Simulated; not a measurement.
Level of theory: DFT PBE, scalar-relativistic, plane waves, PAW. All cells share a 420 eV cutoff and Γ-centred k meshes spaced at most about 0.3 Å⁻¹ (about 0.25 or finer for metals, 2π included). No spin polarisation.

Each guess is relaxed in cell and atoms at zero pressure, on a coarse mesh first where it starts far from rest and then on a converged one. The steps can't lower the symmetry of the start, but it can rise. Energies are static (0 K, no zero-point motion).

Two unrelaxed guesses for Pd2PtS3:

A.

```cif
data_structure
_symmetry_space_group_name_H-M 'I4/mmm'
_symmetry_Int_Tables_number 139
_cell_length_a 5.8841
_cell_length_b 5.8841
_cell_length_c 7.9326
_cell_angle_alpha 90.000
_cell_angle_beta 90.000
_cell_angle_gamma 90.000
_cell_volume 274.65
loop_
_atom_site_label
_atom_site_type_symbol
_atom_site_symmetry_multiplicity
_atom_site_Wyckoff_symbol
_atom_site_fract_x
_atom_site_fract_y
_atom_site_fract_z
_atom_site_occupancy
Pd1 Pd 4 d 0.00000 0.50000 0.25000 1
Pt1 Pt 2 b 0.00000 0.00000 0.50000 1
S1 S 4 c 0.00000 0.50000 0.00000 1
S2 S 2 a 0.00000 0.00000 0.00000 1
```

B.

```cif
data_structure
_symmetry_space_group_name_H-M 'P6/mmm'
_symmetry_Int_Tables_number 191
_cell_length_a 6.0566
_cell_length_b 6.0566
_cell_length_c 3.5601
_cell_angle_alpha 90.000
_cell_angle_beta 90.000
_cell_angle_gamma 120.000
_cell_volume 113.10
loop_
_atom_site_label
_atom_site_type_symbol
_atom_site_symmetry_multiplicity
_atom_site_Wyckoff_symbol
_atom_site_fract_x
_atom_site_fract_y
_atom_site_fract_z
_atom_site_occupancy
Pd1 Pd 2 d 0.33333 0.66667 0.50000 1
Pt1 Pt 1 b 0.00000 0.00000 0.50000 1
S1 S 3 f 0.00000 0.50000 0.00000 1
```

Question: Where do they end, and which end is lower?

Answer: A ends lower, by 0.43 eV/atom. A: I4/mmm at 22.9 Å³/atom → I4/mmm at 17.8 Å³/atom; B: P6/mmm at 18.8 Å³/atom → P6/mmm at 18.8 Å³/atom. Counting S atoms around Pd and Pt (those within 1.25 times the shortest such distance or 1.15 times the sum of covalent radii; the shortest distance is added where it is long for a bond), the end of A has Pd 2, Pt 4 and the end of B has Pd 6, Pt 12 from 3.6 Å. The end of A holds S–S nets (shortest 2.40 Å); in the end of B the shortest S–S distance is 3.16 Å. End of A. Conventional cell: a = 4.804 Å, c = 9.231 Å. Pd is surrounded by 2 S at 2.31 Å; Pt has 4 S at 2.40 Å; S on a site of symmetry mmm is surrounded by 2 Pd at 2.31 Å, 2 Pt at 2.40 Å and 2 S at 2.40 Å; 1 more site not described. End of B. Conventional cell: a = 6.314 Å, c = 3.261 Å. Pd is surrounded by 6 S at 2.45 Å, 2 Pd at 3.26 Å, 3 Pd at 3.65 Å and 3 Pt at 3.65 Å; Pt has 2 Pt at 3.26 Å, 12 S at 3.55 Å and 6 Pd at 3.65 Å; S is surrounded by 4 Pd at 2.45 Å, 6 S at 3.16–3.26 Å and 4 Pt at 3.55 Å.

Ends held by symmetry can be saddle points. Neither end is the lowest form computed: that has Pd and Pt ordered on caesium chloride sites, space group P4/mmm (No. 123) and lies 53 meV/atom below the better end. Even the lowest of the cells shown lies +0.24 eV/atom against the elements. These runs have no spin–orbit coupling, which can matter for Pt. Some candidate types were left out of the draw beforehand, so a known form may be missing.
